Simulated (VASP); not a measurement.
Input of a VASP 6.6.1 run:

File INCAR:

```
SYSTEM = CuH3
  PREC = Accurate
  ENCUT = 600
  EDIFF = 1E-6
  ISMEAR = 0
  SIGMA = 0.1
  LREAL = .False.
  LASPH = .True.
  NELM = 100
  ALGO = Normal
  ISIF = 3
  LWAVE = .False.
  LCHARG = .False.
  GGA = PE
  IBRION = 2
  NSW = 90
  EDIFFG = -0.04
```

File KPOINTS:

```
regular mesh
0
Gamma
  6 6 6
  0 0 0
```

The input POSCAR:

```
CuH3
1.0
    0.0000000000      2.7858543365      2.7858543365
    2.7858543365      0.0000000000      2.7858543365
    2.7858543365      2.7858543365      0.0000000000
Cu H
2 6
Direct
    0.2500000000      0.2500000000      0.2500000000
    0.7500000000      0.7500000000      0.7500000000
    0.7825250016      0.2174749984      0.2174749984
    0.2174749984      0.7825250016      0.7825250016
    0.2174749984      0.7825250016      0.2174749984
    0.7825250016      0.2174749984      0.7825250016
    0.2174749984      0.2174749984      0.7825250016
    0.7825250016      0.7825250016      0.2174749984
```

Potentials or basis: VASP PAW PBE potentials, release 64 (Cu, H).

Command:

```console
$ cat potpaw_PBE.64/Cu/POTCAR potpaw_PBE.64/H/POTCAR > POTCAR
$ mpirun -np 1 vasp_std > vasp.out
```

Task: Predict the band gap on the k mesh.

Result: None (metal or under the smearing width).

Final structure:
```xyz
8
Lattice="0.0000 2.7859 2.7859 2.7859 0.0000 2.7859 2.7859 2.7859 0.0000" Properties=species:S:1:pos:R:3 pbc="T T T"
Cu    1.3929    1.3929    1.3929
Cu    4.1788    4.1788    4.1788
H     1.2117    2.7859    2.7859
H     4.3600    2.7859    2.7859
H     2.7859    1.2117    2.7859
H     2.7859    4.3600    2.7859
H     2.7859    2.7859    1.2117
H     2.7859    2.7859    4.3600
```

Caveat: the relaxation stopped at its first step, so nothing moved.

Run time: the PBE cell relaxation behind this (8 atoms in its input) took 9.4 s on one MPI rank of Intel Xeon 6975P-C (Granite Rapids). The host was shared with other jobs.
